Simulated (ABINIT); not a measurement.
# TiAs (F-43m) in ABINIT: single point with LDA

Aim: the single point of TiAs with LDA.

All numbers are computed with ABINIT 10.8.3 (patched build); they aren't measurements. Logs are shortened: lines on timing, memory, paths and dates and some standing lists are left out, and cuts for length are marked. The log counts tension as positive stress, the text compression.

### 1 The crystal as given

It takes space group F-43m (No. 216, cubic). The conventional cell has a = 5.763 Å, b = 5.763 Å, c = 5.763 Å, α = 90.00°, β = 90.00°, γ = 90.00°. Around Ti (site symmetry -43m) lie 4 As at 2.50 Å. As (site symmetry -43m) has 4 Ti at 2.50 Å as nearest neighbours.

The cell was built by a generator and needn't be a form met in nature.

### 2 Single point, LDA

Contents of run.abi:

```
# Pseudopotentials
pp_dirpath "./"
pseudos "Ti.LDA_PW-JTH.xml, As.LDA_PW-JTH_sp.xml"

# Structure
acell 7.7009275739 7.7009275739 7.7009275739
rprim
     0.0000000000     0.7071067812     0.7071067812
     0.7071067812     0.0000000000     0.7071067812
     0.7071067812     0.7071067812     0.0000000000
ntypat 2
znucl 22 33
natom 2
typat 1 2
xred
     0.0000000000     0.0000000000     0.0000000000
     0.7500000000     0.7500000000     0.7500000000

# Plane-wave basis
ecut 15.0
pawecutdg 30.0

# k points
kptopt 1
ngkpt 6 6 6
nshiftk 1
shiftk 0.0 0.0 0.0

# Exchange and correlation
ixc 7

# Bands and occupations
nband 13
occopt 3
tsmear 0.00183747

# SCF cycle
nstep 100
tolvrs 1.0e-9

# Output
iomode 3
prtwf 0
prteig 0
prtebands 0
enunit 2
prtden 1
prtvha 1
prtvclmb 1
prtpot 1
```

Potentials or basis: JTH PAW LDA v2.0 sp.

The run is started by

```bash
$ abinit run.abi > log 2>&1
```

run.abo:

```text
.Version 10.8.3 of ABINIT
 Symmetries : space group F-4 3 m (#216); Bravais cF (face-center cubic)
================================================================================
 Values of the parameters that define the memory need of the present run
     intxc =       0    ionmov =       0      iscf =      17    lmnmax =      18
     lnmax =       6     mgfft =      30  mpssoang =       3    mqgrid =    3001
     natom =       2  nloc_mem =       2    nspden =       1   nspinor =       1
    nsppol =       1      nsym =      24    n1xccc =       1    ntypat =       2
    occopt =       3   xclevel =       1
       mpw =         911          nfft =       27000          nkpt =          16
 PAW method is used; the additional fine FFT grid is defined by:
   mgfftf=        40    nfftf =     64000
================================================================================
================================================================================

--------------------------------------------------------------------------------
------------- Echo of variables that govern the present computation ------------
--------------------------------------------------------------------------------
 -outvars: echo values of preprocessed input variables --------
            acell      7.7009275739E+00  7.7009275739E+00  7.7009275739E+00 Bohr
              amu      4.78800000E+01  7.49215900E+01
             ecut      1.50000000E+01 Hartree
           enunit           2
              ixc           7
         kptrlatt        6    0    0      0    6    0      0    0    6
          kptrlen      4.62055654E+01
            natom           2
            nband          13
            ngfft          30      30      30
          ngfftdg          40      40      40
             nkpt          16
            nstep         100
             nsym          24
           ntypat           2
           occopt           3
        pawecutdg      3.00000000E+01 Hartree
        prtebands           0
           prteig           0
           prtpot           1
         prtvclmb           1
           prtvha           1
            prtwf           0
            rprim      0.0000000000E+00  7.0710678120E-01  7.0710678120E-01
                       7.0710678120E-01  0.0000000000E+00  7.0710678120E-01
                       7.0710678120E-01  7.0710678120E-01  0.0000000000E+00
          spgroup         216
           tolvrs      1.00000000E-09
           tsmear      1.83747000E-03 Hartree
            typat      1  2
           useylm           1
           xangst      0.0000000000E+00  0.0000000000E+00  0.0000000000E+00
                       4.3223549971E+00  4.3223549971E+00  4.3223549971E+00
            xcart      0.0000000000E+00  0.0000000000E+00  0.0000000000E+00
                       8.1680671636E+00  8.1680671636E+00  8.1680671636E+00
             xred      0.0000000000E+00  0.0000000000E+00  0.0000000000E+00
                       7.5000000000E-01  7.5000000000E-01  7.5000000000E-01
            znucl       22.00000   33.00000

================================================================================

 chkinp: Checking input parameters for consistency.

================================================================================
== DATASET  1 ==================================================================

--- !DatasetInfo
iteration_state: {dtset: 1, }
dimensions: {natom: 2, nkpt: 16, mband: 13, nsppol: 1, nspinor: 1, nspden: 1, mpw: 911, }
cutoff_energies: {ecut:  15.0, pawecutdg:  30.0, }
electrons: {nelect:   1.70000000E+01, charge:   0.00000000E+00, occopt:   3.00000000E+00, tsmear:   1.83747000E-03, }
meta: {optdriver: 0, ionmov: 0, optcell: 0, iscf: 17, paral_kgb: 0, }
...

 Exchange-correlation functional for the present dataset will be:
  LDA: Perdew-Wang 92 LSD fit to Ceperley-Alder data - ixc=7
  J.P.Perdew and Y.Wang, PRB 45, 13244 (1992)

 Real(R)+Recip(G) space primitive vectors, cartesian coordinates (Bohr,Bohr^-1):
 R(1)=  0.0000000  5.4453781  5.4453781  G(1)= -0.0918210  0.0918210  0.0918210
 R(2)=  5.4453781  0.0000000  5.4453781  G(2)=  0.0918210 -0.0918210  0.0918210
 R(3)=  5.4453781  5.4453781  0.0000000  G(3)=  0.0918210  0.0918210 -0.0918210
 Unit cell volume ucvol=  3.2293426E+02 bohr^3
 Angles (23,13,12)=  6.00000000E+01  6.00000000E+01  6.00000000E+01 degrees

 Coarse grid specifications (used for wave-functions):

 getcut: wavevector=  0.0000  0.0000  0.0000  ngfft=  30  30  30
         ecut(hartree)=     15.000   => boxcut(ratio)=   2.23691

 getcut : COMMENT -
  Note that boxcut > 2.2 ; recall that boxcut=Gcut(box)/Gcut(sphere) = 2
  is sufficient for exact treatment of convolution.
  Such a large boxcut is a waste : you could raise ecut
  e.g. ecut=   18.764207 Hartrees makes boxcut=2

 Fine grid specifications (used for densities):

 getcut: wavevector=  0.0000  0.0000  0.0000  ngfft=  40  40  40
         ecut(hartree)=     30.000   => boxcut(ratio)=   2.10664

--- Pseudopotential description ------------------------------------------------
- pspini: atom type   1  psp file is ./Ti.LDA_PW-JTH.xml
 Pseudopotential format is: paw10
 basis_size (lnmax)=  6 (lmn_size= 18), orbitals=   0   0   1   1   2   2
 Spheres core radius: rc_sph= 2.30802695
 Shapefunction is BESSEL type: shapef(r,l)=aa(1,l)*jl(q(1,l)*r)+aa(2,l)*jl(q(2,l)*r)
 Radius for shape functions =  2.01037111
 Compensation charge density is not taken into account in XC energy/potential

- pspini: atom type   2  psp file is ./As.LDA_PW-JTH_sp.xml
 Pseudopotential format is: paw10
 basis_size (lnmax)=  4 (lmn_size=  8), orbitals=   0   0   1   1
 Spheres core radius: rc_sph= 2.10391912
 Shapefunction is BESSEL type: shapef(r,l)=aa(1,l)*jl(q(1,l)*r)+aa(2,l)*jl(q(2,l)*r)
 Radius for shape functions =  1.80731519
 Compensation charge density is not taken into account in XC energy/potential

   1.03719344E+03                                ecore*ucvol(ha*bohr**3)
--------------------------------------------------------------------------------

================================================================================

--- !BeginCycle
iteration_state: {dtset: 1, }
solver: {iscf: 17, nstep: 100, nline: 4, wfoptalg: 10, }
tolerances: {tolvrs: 1.00E-09, }
...

     iter   Etot(hartree)      deltaE(h)  residm     nres2
 ETOT  1  -64.085360006593    -6.409E+01 3.903E+00 1.092E+01
 ETOT  2  -65.261165630455    -1.176E+00 2.878E-01 2.652E+00
 ETOT  3  -65.256565158527     4.600E-03 2.281E-02 7.601E-01
 ETOT  4  -65.255094940288     1.470E-03 1.672E-02 6.452E-02
 ETOT  5  -65.255049856720     4.508E-05 3.884E-04 8.122E-03
 ETOT  6  -65.255021327330     2.853E-05 2.203E-04 7.478E-04
 ETOT  7  -65.255024123720    -2.796E-06 2.666E-05 2.586E-05
 ETOT  8  -65.255024057787     6.593E-08 1.257E-06 2.528E-06
 ETOT  9  -65.255024066391    -8.604E-09 5.867E-07 1.386E-07
 ETOT 10  -65.255024065821     5.693E-10 2.404E-07 1.010E-08
 ETOT 11  -65.255024065850    -2.825E-11 5.888E-07 4.848E-10

 At SCF step   11       nres2   =  4.85E-10 < tolvrs=  1.00E-09 =>converged.

 Cartesian components of stress tensor (hartree/bohr^3)
  sigma(1 1)=  1.64434700E-04  sigma(3 2)=  0.00000000E+00
  sigma(2 2)=  1.64434700E-04  sigma(3 1)=  0.00000000E+00
  sigma(3 3)=  1.64434700E-04  sigma(2 1)=  0.00000000E+00

--- !ResultsGS
iteration_state: {dtset: 1, }
comment   : Summary of ground state results
lattice_vectors:
- [  0.0000000,   5.4453781,   5.4453781, ]
- [  5.4453781,   0.0000000,   5.4453781, ]
- [  5.4453781,   5.4453781,   0.0000000, ]
lattice_lengths: [   7.70093,    7.70093,    7.70093, ]
lattice_angles: [ 60.000,  60.000,  60.000, ] # degrees, (23, 13, 12)
lattice_volume:   3.2293426E+02
convergence: {deltae: -2.825E-11, res2:  4.848E-10, residm:  5.888E-07, diffor: null, }
etotal    :  -6.52550241E+01
entropy   :   0.00000000E+00
fermie    :   7.31123619E-02
cartesian_stress_tensor: # hartree/bohr^3
- [  1.64434700E-04,   0.00000000E+00,   0.00000000E+00, ]
- [  0.00000000E+00,   1.64434700E-04,   0.00000000E+00, ]
- [  0.00000000E+00,   0.00000000E+00,   1.64434700E-04, ]
pressure_GPa:  -4.8378E+00
xred      :
- [  0.0000E+00,   0.0000E+00,   0.0000E+00, Ti]
- [  7.5000E-01,   7.5000E-01,   7.5000E-01, As]
cartesian_forces: # hartree/bohr
- [ -0.00000000E+00,  -0.00000000E+00,  -0.00000000E+00, ]
- [ -0.00000000E+00,  -0.00000000E+00,  -0.00000000E+00, ]
force_length_stats: {min:   0.00000000E+00, max:   0.00000000E+00, mean:   0.00000000E+00, }
...

 Integrated electronic density in atomic spheres:
 ------------------------------------------------
 Atom  Sphere_radius  Integrated_density
    1        2.30803         10.11923139
    2        2.10392          2.85300457

================================================================================

 ----iterations are completed or convergence reached----

 Mean square residual over all n,k,spin=   28.806E-10; max=  58.877E-08
 reduced coordinates (array xred) for    2 atoms
       0.000000000000      0.000000000000      0.000000000000
       0.750000000000      0.750000000000      0.750000000000
 rms dE/dt=  0.0000E+00; max dE/dt=  0.0000E+00; dE/dt below (all hartree)
    1       0.000000000000      0.000000000000      0.000000000000
    2       0.000000000000      0.000000000000      0.000000000000

 cartesian coordinates (angstrom) at end:
    1      0.00000000000000     0.00000000000000     0.00000000000000
    2      4.32235499714456     4.32235499714456     4.32235499714456

 cartesian forces (hartree/bohr) at end:
    1     -0.00000000000000    -0.00000000000000    -0.00000000000000
    2     -0.00000000000000    -0.00000000000000    -0.00000000000000
 frms,max,avg= 0.0000000E+00 0.0000000E+00   0.000E+00  0.000E+00  0.000E+00 h/b

 cartesian forces (eV/Angstrom) at end:
    1     -0.00000000000000    -0.00000000000000    -0.00000000000000
    2     -0.00000000000000    -0.00000000000000    -0.00000000000000
 frms,max,avg= 0.0000000E+00 0.0000000E+00   0.000E+00  0.000E+00  0.000E+00 e/A
 length scales=  7.700927573900  7.700927573900  7.700927573900 bohr
              =  4.075155372158  4.075155372158  4.075155372158 angstroms
 Fermi (or HOMO) energy (hartree) =   0.07311   Average Vxc (hartree)=  -0.35818
 Eigenvalues (hartree) for nkpt=  16  k points:
 kpt#   1, nband= 13, wtk=  0.00463, kpt=  0.0000  0.0000  0.0000 (reduced coord)
  -2.02003   -1.15875   -1.15875   -1.15875   -0.34671   -0.01589   -0.01589   -0.01589
   0.08744    0.08744    0.17695    0.24212    0.24212
      occupation numbers for kpt#   1
   2.00000    2.00000    2.00000    2.00000    2.00000    2.00000    2.00000    2.00000
   0.00082    0.00082    0.00000    0.00000    0.00000
 prteigrs : prtvol=0 or 1, do not print more k-points.

 Fermi (or HOMO) energy (eV) =   1.98949   Average Vxc (eV)=  -9.74650
 Eigenvalues (   eV  ) for nkpt=  16  k points:
 kpt#   1, nband= 13, wtk=  0.00463, kpt=  0.0000  0.0000  0.0000 (reduced coord)
 -54.96783  -31.53108  -31.53108  -31.53108   -9.43447   -0.43242   -0.43242   -0.43242
   2.37936    2.37936    4.81506    6.58845    6.58845
 prteigrs : prtvol=0 or 1, do not print more k-points.

--- !EnergyTerms
iteration_state     : {dtset: 1, }
comment             : Components of total free energy in Hartree
kinetic             :  9.98627203904843E+00
hartree             :  1.80412506390008E+01
xc                  : -9.53511263309598E+00
Ewald energy        : -3.99914381282058E+01
psp_core            :  3.21177891188632E+00
local_psp           : -5.04608109445692E+01
PAW spherical_terms :  3.49375092916461E+00
internal            : -6.52543091867708E+01
'-kT*entropy'       : -7.16565277297412E-04
total_energy        : -6.52550257520481E+01
total_energy_eV     : -1.77567971023042E+03
...

--- !EnergyTermsDC
iteration_state     : {dtset: 1, }
comment             : '"Double-counting" decomposition of free energy'
band_energy         : -1.17130869908336E+01
Ewald energy        : -3.99914381282058E+01
psp_core            :  3.21177891188632E+00
xc_dc               : -2.12712633027775E+01
PAW spherical_terms :  4.50970200935818E+00
internal            : -6.52543075005724E+01
'-kT*entropy'       : -7.16565277297412E-04
total_energy_dc     : -6.52550240658497E+01
total_energy_dc_eV  : -1.77567966434662E+03
...

--- !EnergyTermsWithPAWCore
iteration_state     : {dtset: 1, }
comment             : 'Components of total free energy, including PAW core contributions'
Total energy        : -3.10996734483208E+03
Total energy DC     : -3.10996734314589E+03
Total energy (eV)   : -8.46265226326138E+04
Total energy DC (eV): -8.46265225867300E+04
...

 Cartesian components of stress tensor (hartree/bohr^3)
  sigma(1 1)=  1.64434700E-04  sigma(3 2)=  0.00000000E+00
  sigma(2 2)=  1.64434700E-04  sigma(3 1)=  0.00000000E+00
  sigma(3 3)=  1.64434700E-04  sigma(2 1)=  0.00000000E+00

-Cartesian components of stress tensor (GPa)         [Pressure= -4.8378E+00 GPa]
- sigma(1 1)=  4.83783590E+00  sigma(3 2)=  0.00000000E+00
- sigma(2 2)=  4.83783590E+00  sigma(3 1)=  0.00000000E+00
- sigma(3 3)=  4.83783590E+00  sigma(2 1)=  0.00000000E+00

== END DATASET(S) ==============================================================
================================================================================

 -outvars: echo values of variables after computation  --------
            acell      7.7009275739E+00  7.7009275739E+00  7.7009275739E+00 Bohr
           etotal     -6.5255024066E+01
            fcart     -0.0000000000E+00 -0.0000000000E+00 -0.0000000000E+00
                      -0.0000000000E+00 -0.0000000000E+00 -0.0000000000E+00
            rprim      0.0000000000E+00  7.0710678120E-01  7.0710678120E-01
                       7.0710678120E-01  0.0000000000E+00  7.0710678120E-01
                       7.0710678120E-01  7.0710678120E-01  0.0000000000E+00
           strten      1.6443469991E-04  1.6443469991E-04  1.6443469991E-04
                       0.0000000000E+00  0.0000000000E+00  0.0000000000E+00
           xangst      0.0000000000E+00  0.0000000000E+00  0.0000000000E+00
                       4.3223549971E+00  4.3223549971E+00  4.3223549971E+00
             xred      0.0000000000E+00  0.0000000000E+00  0.0000000000E+00
                       7.5000000000E-01  7.5000000000E-01  7.5000000000E-01
 Calculation completed.
```

Wall time 7.6 s (1 thread of Arm Neoverse V1, shared host); peak memory 0.08 GiB.

What came out:

```yaml
Free_energy: -1775.6797 eV
Pressure: -4.8 GPa
Band_gap_on_the_k_mesh: none (metal or under the smearing width)
Valence_electrons_inside_the_program's_atomic_spheres: Ti 10.12; As 2.85
```

Caveat: this set keeps more shells in the core, which shifts pressures and gaps.
